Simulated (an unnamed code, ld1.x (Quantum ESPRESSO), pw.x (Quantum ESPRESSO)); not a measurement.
## From atom to crystal: RRKJ potential for Mg (Z = 12)

- Element: magnesium
- Generator: ld1.x (Quantum ESPRESSO) 7.5
- Type: norm-conserving RRKJ (Kleinman–Bylander form)
- Functional: PBE
- Relativity: scalar-relativistic
- Frozen core: [Ne]
- Valence charge: 2
- Reference configuration: 3s1 3p1
- Partial waves: 3s (bound): rc 2.50 bohr; 3p (bound): rc 3.10 bohr
- Local potential: all-electron potential smoothed inside 3.00 bohr (lloc = -2)
- Core correction: none

Crystal test: fcc Mg in pw.x 7.5, no spin, 13³ k-points, Fermi–Dirac smearing 0.01 Ry, cutoffs 35/140 Ry. The reference is all-electron LAPW (unnamed code) with the same functional, mesh and smearing; V0 and B0 come from Birch–Murnaghan fits to the pressures at five volumes. Errors are pseudo minus all-electron; Δ is the rms difference of the E(V) curves that follow from these fits, minima aligned, over ±6 % about the mean V0. Mesh and smearing are coarse, so the numbers serve the comparison and aren't converged zero-temperature values; the lattice is a test structure that the element need not adopt.

All-electron: a0 = 4.524 Å (V0 = 23.15 Å³/atom), B0 = 35.0 GPa.

**Question.** How far does the potential miss the all-electron equation of state?

**Answer.** mean pressure error (GPa): +1.88. The pressure does not cross zero within the volumes sampled, so no fit is given. This is a poor potential for the solid.

| V (Å³/atom) | P all-electron (GPa) | P pseudo (GPa) |
| --- | --- | --- |
| 22.038 | 1.91 | 4.03 |
| 22.618 | 0.86 | 2.85 |
| 23.198 | -0.07 | 1.81 |
| 23.778 | -0.88 | 0.88 |
| 24.358 | -1.60 | 0.06 |

**Question.** At the middle volume, how do free energy and pressure move when the wave cutoff is lowered (ecutrho kept at four times it)?

**Answer.**

```csv
cutoff (Ry),shift of F (meV/atom),shift of P (GPa)
16,+0.8,-0.03
21,+0.2,-0.00
28,+0.0,-0.00
```

Input at the middle volume:

```
&control
  calculation='scf', prefix='x', pseudo_dir='./', outdir='./tmp', tstress=.true., disk_io='none'
/
&system
  ibrav=0, nat=1, ntyp=1, ecutwfc=35, ecutrho=140, nbnd=8,
  occupations='smearing', smearing='fd', degauss=0.01
/
&electrons
  conv_thr=1e-09, mixing_beta=0.4, electron_maxstep=70
/
ATOMIC_SPECIES
Mg 1.0 Mg.UPF
CELL_PARAMETERS angstrom
  0.00000000 2.26363734 2.26363734
  2.26363734 0.00000000 2.26363734
  2.26363734 2.26363734 0.00000000
ATOMIC_POSITIONS crystal
Mg 0.0000 0.0000 0.0000
K_POINTS automatic
13 13 13 0 0 0
```

```bash
pw.x < Mg.scf.in > Mg.scf.out
```

Lines of the output:

```
Message from routine setup:
     using ibrav=0 with symmetry is DISCOURAGED, use correct ibrav instead
     lattice parameter (alat)  =       6.0495  a.u.
     unit-cell volume          =     156.5479 (a.u.)^3
     number of electrons       =         2.00
     number of Kohn-Sham states=            8
     kinetic-energy cutoff     =      35.0000  Ry
     charge density cutoff     =     140.0000  Ry
     scf convergence threshold =      1.0E-09
     Exchange-correlation= PBE
     number of k points=    84  Fermi-Dirac smearing, width (Ry)=  0.0100
     iteration #  1     ecut=    35.00 Ry     beta= 0.40
     total energy              =      -1.75904958 Ry
     estimated scf accuracy    <       0.00133442 Ry
     iteration #  2     ecut=    35.00 Ry     beta= 0.40
     total energy              =      -1.75919190 Ry
     estimated scf accuracy    <       0.00048377 Ry
     iteration #  3     ecut=    35.00 Ry     beta= 0.40
     negative rho (up, down):  3.467E-07 0.000E+00
     total energy              =      -1.75921092 Ry
     estimated scf accuracy    <       0.00000042 Ry
     iteration #  4     ecut=    35.00 Ry     beta= 0.40
     total energy              =      -1.75921257 Ry
     estimated scf accuracy    <       0.00000009 Ry
     iteration #  5     ecut=    35.00 Ry     beta= 0.40
     the Fermi energy is     3.6765 ev
!    total energy              =      -1.75921257 Ry
     estimated scf accuracy    <          4.9E-10 Ry
     smearing contrib. (-TS)   =      -0.00194553 Ry
     The total energy is F=E-TS. E is the sum of the following terms:
     one-electron contribution =       1.23850761 Ry
     hartree contribution      =       0.00427352 Ry
     xc contribution           =      -0.85641452 Ry
     ewald contribution        =      -2.14363365 Ry
     convergence has been achieved in   5 iterations
          total   stress  (Ry/bohr**3)                   (kbar)     P=       18.08
     Message from routine punch:
     Nothing written, as per user request (disk_io='none')
```

The run at the middle volume (84 k-points, 5 iterations) took about 3.8 s on one core of a shared host (Neoverse-V1, 32 threads, 247 GiB, load 21).
